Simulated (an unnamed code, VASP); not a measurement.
## AlP in VASP and in the unnamed code

```
Al P
1.0
     3.11911    0.00000    0.00000
     0.00000    3.11911    0.00000
     0.00000    0.00000    3.11911
Al P
1 1
Cartesian
  0.0000 0.0000 0.0000
  1.5596 1.5596 1.5596
```

Alike in both runs: functional PBE; k mesh 18 × 18 × 18; occupations gaussian, width 0.1 eV; no spin polarisation.

The unnamed code relaxed the structure, and its values are those at the end. VASP's run is a single point on that final structure, the one shown.

|  | VASP | unnamed code |
| --- | --- | --- |
| version | VASP 6.6.1 | unnamed code |
| potentials or method | VASP PAW PBE potentials, release 64 (Al, P) | scalar-relativistic, plane waves, PAW |
| plane-wave cutoff (eV) | 520 | 420 |
| valence electrons in the cell | 8 | 8 |

The unnamed code gave:

- gap on the k mesh at the Fermi level (eV): none
- pressure (GPa): 0.0

**Question.** Which values does VASP return?

**Answer.** gap on the k mesh at the Fermi level (eV): none; pressure (GPa): -0.1.

A gap of «none» marks a metal or a gap that the smearing closes.

How long it took:

|  | VASP | unnamed code |
| --- | --- | --- |
| wall time | not given | 17 s |
| run on | 1 core | 1 thread |
| processor | AMD EPYC 7R13 (Zen 3) | Arm Neoverse V1 |
| launch command | `mpirun -np 1 vasp_std > vasp.out` | `dft run input.yaml --threads 1 --pin off --max-ram 2048MiB --backend cpu --events-out ev --progress --plain --runs-dir out` |

Each time is that of a single run on a host shared with other jobs, which can slow it. The unnamed code's time covers its whole relaxation, of 4 steps. The unnamed code was a development build.
